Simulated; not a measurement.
input.yaml

```yaml
crystal:
  lattice:
    - [5.0674073165, 0.0, 0.0]
    - [0.0, 5.0674073165, 0.0]
    - [0.0, 0.0, 5.0674073165]
  atoms:
    - { symbol: Pd, position: [1.0, 0.0, 1.0] }
    - { symbol: Pd, position: [0.5, 0.5, 0.5] }
    - { symbol: Pd, position: [0.25, 0.0, 0.5] }
    - { symbol: Pd, position: [0.75, 0.0, 0.5] }
    - { symbol: Pd, position: [0.5, 0.25, 0.0] }
    - { symbol: Pd, position: [0.5, 0.75, 0.0] }
    - { symbol: Pd, position: [0.0, 0.5, 0.25] }
    - { symbol: Pd, position: [0.0, 0.5, 0.75] }
hamiltonian:
  xc: rpbe
  pseudopotentials:
    kind: paw
    paw:
      Pd: "pseudopotentials/Pd.paw"
basis:
  ecutwfc: 420
  fft_grid_basis: typed
kpoints:
  mp_grid: { grid: [7, 7, 7], shift: [0, 0, 0] }
magnetization:
  spin_polarized: false
scf:
  occupations: { method: fermi_dirac, width: 0.1 }
```

Output

```
Engine: dft, aarch64-unknown-linux-gnu
Pseudopotentials: kind: paw
Pseudopotential: Pd, paw, valence charge 18, recommended cutoff 420 eV (normal) 
Functional definition: RPBE
  parameter kappa = 0.804
  parameter beta = 0.06672455060314922
  exchange = rpbe_x(kappa = kappa, mu = beta*pi^2/3)
  correlation = pbe_c(beta = beta)
Crystal: 8 atoms, lattice volume = 130.124 Å³
Basis set: ecut = 420 eV, 2517 PW (Γ)
Bands: 81, of which v1, the nominal top of the filled ones, is band 72 counted from 1 (71 counted from 0)
Symmetry: 48 space group operations
Space group: Pm-3n (ITA 223), of the structure as read, at distance tolerance 5.1e-5 Å
k-points: 20 of 343
Non-local potential: Pd, projectors of the file, l = 0: 2, l = 1: 2, l = 2: 2, l = 3: 1
PAW form: soft (Blöchl's): semilocal exchange-correlation on the pseudo side does not see the compensation charge
PAW frozen core: Pd, regenerated for the run's functional, and the local potential with it (the file was generated under x = pbe(κ = 0.804, μ = 0.2195149727645171), c = pbe(β = 0.06672455060314922))
PAW one-centre angular grid: Pd, 590 points (default); XC on 64 Gauss nodes
Initial density: superposition of atomic densities (neutral atoms: chi_scale 0, normalization atom), corrected by the library's trained network
Initial wavefunctions: pseudopotential atomic-orbital guess
Functional: x = rpbe, c = pbe(β = 0.06672455060314922)
SCF iter   1: F=—  HF=-55843.942589 eV  |F-HF|=—  |Δ(HF+E_count)|=         —  Δρ=1.15e-2  dr2=9.52e-2  ethr=1.77e-3  ⟨swp⟩=5.2  Hψ=5657  notcnv=0  defer=11
SCF iter   2: F=—  HF=-55843.924494 eV  |F-HF|=—  |Δ(HF+E_count)|=   1.81e-2  Δρ=4.92e-3  dr2=1.50e-2  ethr=6.61e-5  ⟨swp⟩=1.0  Hψ=1920  notcnv=0  defer=12
SCF iter   3: F=—  HF=-55843.921852 eV  |F-HF|=—  |Δ(HF+E_count)|=   2.64e-3  Δρ=9.33e-4  dr2=6.95e-4  ethr=1.04e-5  ⟨swp⟩=2.2  Hψ=2107  notcnv=0  defer=12
SCF iter   4: F=—  HF=-55843.921851 eV  |F-HF|=—  |Δ(HF+E_count)|=   2.14e-7  Δρ=1.90e-4  dr2=2.73e-5  ethr=4.83e-7  ⟨swp⟩=2.1  Hψ=2136  notcnv=0  defer=12
SCF iter   5: F=—  HF=-55843.921858 eV  |F-HF|=—  |Δ(HF+E_count)|=   6.55e-6  Δρ=4.33e-5  dr2=2.39e-6  ethr=1.89e-8  ⟨swp⟩=2.4  Hψ=2286  notcnv=0  defer=12
SCF iter   6: F=-55843.921858 eV  HF=-55843.921858 eV  |F-HF|=1.81e-8  |Δ(HF+E_count)|=   5.12e-7  Δρ=8.17e-6  dr2=6.62e-8  ethr=6.94e-11  ⟨swp⟩=1.6  Hψ=4132  notcnv=0
SCF 1 converged in 6 iterations: F = -55843.921858 eV  dr2 = 6.62e-8
SCF converged after 6 iterations
Free energy (F): -55843.921858 eV
Harris-Foulkes:  -55843.921858 eV  (|F-HF|=1.81e-8)
Internal energy: -55843.476100 eV  (E = F + TS)
E sigma→0 (E₀):  -55843.698979 eV
Entropy (-TS):   -0.445758 eV (-55.720 meV/atom)
Fermi energy:    17.483982 eV
--- Per-component energies (eV) ---
  E_band       = -1381.123830
  E_kinetic    = 4103.262572
  E_local      = -15188.516776  (includes V_loc(G=0)·N_el)
  E_nonlocal   = 1734.444267
  E_hartree    = 6144.389634
  E_xc         = -1345.990470
  E_vxc        = -1685.296988  (∫ρ·V_xc dr)
  E_paw        = -30064.903744  (= ΣΔE_a)
  E_vpaw       = -2633.793180  (= ΣTr[D̂ρ^β])
  E_aug_tail   = 0.001580  (compensation charges beyond the density's cutoff)
  E_ewald      = -21225.292432
  E_core_change = -0.870732  (= ΣΔE_core)
  E_smearing   = -0.445758  (= −TS)
  E_closure    = -0.000000  (closes the sum)
  Σ components = -55843.921858   (vs F -55843.921858, Δ=0.00e0)
```

Command:

```sh
dft run input.yaml --threads 4 --pin off --max-ram 8192MiB --backend cpu --events-out ev --progress --plain --runs-dir out
```

On 4 threads of Arm Neoverse V1 (shared host) this took about 2.5 s of wall time and 8.9 s of CPU time, with 0.55 GiB at the peak.
